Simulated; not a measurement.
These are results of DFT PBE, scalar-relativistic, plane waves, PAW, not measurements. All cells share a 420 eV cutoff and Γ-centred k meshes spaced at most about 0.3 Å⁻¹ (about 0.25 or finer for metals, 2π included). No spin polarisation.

Temperature and zero-point effects are left out.

Task: Order these relaxed structures of Ga4AsN3 by energy, lowest first, with the energy over the lowest of them.
A.

```xyz
8
Lattice="4.8596 0.0000 0.0000 0.0000 4.8596 0.0000 0.0000 0.0000 4.8596" Properties=species:S:1:pos:R:3 pbc="T T T"
Ga    1.3264    3.5333    1.3264
Ga    1.3264    1.3264    3.5333
Ga    3.5333    3.5333    3.5333
Ga    3.5333    1.3264    1.3264
As    0.0000    0.0000    0.0000
N     0.0000    2.4298    2.4298
N     2.4298    2.4298    0.0000
N     2.4298    0.0000    2.4298
```

B.

```xyz
8
Lattice="3.4240 0.0000 0.0000 0.0000 3.4240 0.0000 0.0000 0.0000 9.7057" Properties=species:S:1:pos:R:3 pbc="T T T"
Ga    1.7120    0.0000    8.6471
Ga    0.0000    1.7120    1.0586
Ga    1.7120    0.0000    3.2018
Ga    0.0000    1.7120    6.5039
As    0.0000    0.0000    4.8529
N     0.0000    0.0000    0.0000
N     1.7120    1.7120    2.1218
N     1.7120    1.7120    7.5839
```

Result: B (0 meV/atom), A (63 meV/atom). Forms: B P-4m2; A P-43m. Counting As or N atoms around Ga (for each partner element, those within 1.25 times its shortest distance or 1.15 times the sum of covalent radii, where it is the nearest in units of that sum or under 1.3): B has Ga 4; A has Ga 4. Both come from invented guesses.

Cells relaxed within their symmetry can be saddle points. Some types were kept out of the candidates beforehand, so the set may lack a known form.
